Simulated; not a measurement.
A relaxed cell of Al4GeRu is given with its symmetry left out. The cell was found from a structure generator's guess, not taken from experiment.

Level of theory: DFT PBE, scalar-relativistic, plane waves, PAW. Cutoff 420 eV, Γ-centred mesh, Gaussian smearing, no spin polarisation.

```
Al Ge Ru
1.0
     4.54473    0.00000    0.00000
     2.21348    4.11081    0.00000
     2.25418   -0.11936   10.35624
Al Ge Ru
8 2 2
Direct
  0.04760 0.42596 0.92448
  0.97784 0.78342 0.37103
  0.86443 0.73364 0.68882
  0.60861 0.76029 0.15115
  0.55550 0.39187 0.64853
  0.27859 0.40433 0.16546
  0.71982 0.10738 0.91856
  0.66716 0.39780 0.37164
  0.37274 0.76988 0.92457
  0.29317 0.04167 0.47902
  0.17164 0.08537 0.71939
  0.94290 0.09839 0.13735
```

Energies over the elements count from the elements' standard structures at the same level, with no fitted energy shifts.

Q: What space group does it have?

A: P1 (No. 1). Conventional cell: a = 4.545 Å, b = 4.669 Å, c = 10.599 Å, α = 84.8°, β = 77.7°, γ = 61.7°. Al on its first site is surrounded by 6 Al at 2.57–2.94 Å, 2 Ru at 2.61–2.69 Å, 3 Ge at 2.65–2.70 Å and 1 Al at 3.28 Å; around Al on its second site lie 4 Al at 2.53–2.78 Å, 2 Ge at 2.72–2.76 Å, 1 Ru at 2.76 Å, 3 Al at 3.18–3.30 Å and 1 Ge at 3.26 Å; Ge on its first site is surrounded by 2 Ru at 2.59–2.68 Å, 9 Al at 2.63–3.01 Å and 1 Al at 3.30 Å; Ru on its first site is surrounded by 2 Ge at 2.50–2.59 Å, 7 Al at 2.58–2.73 Å and 1 Al at 2.94 Å; 8 more sites not described.

Q: How far does it lie from the elements in energy?

A: −0.20 eV/atom. Whether it is stable depends on the other phases of the system, which aren't compared here.

Q: Is it a metal?

A: Yes, bands cross the Fermi level on the 10×10×4 mesh.

The last run used a 10×10×4 mesh (in the run's order of axes) for its 12-atom cell and Gaussian smearing of 0.10 eV. This cell was reached by moving the atoms of another relaxed cell at random and relaxing again, last within the group found; it had no such test of its own.

Wall times with 12 atoms in the input, where recorded: PBE single point (2 runs), 4.2 to 17 s each; PBE cell relaxation, 4.4 min. They ran on one thread of AMD EPYC 9R45 (Zen 5). Launch command: `dft run input.yaml --threads 1 --pin off --max-ram 2560MiB --backend cpu --events-out ev --progress --plain --runs-dir out`. The times give a sense of scale, and aren't a controlled comparison. The hosts were shared, so the times are rough. The program was a development build.
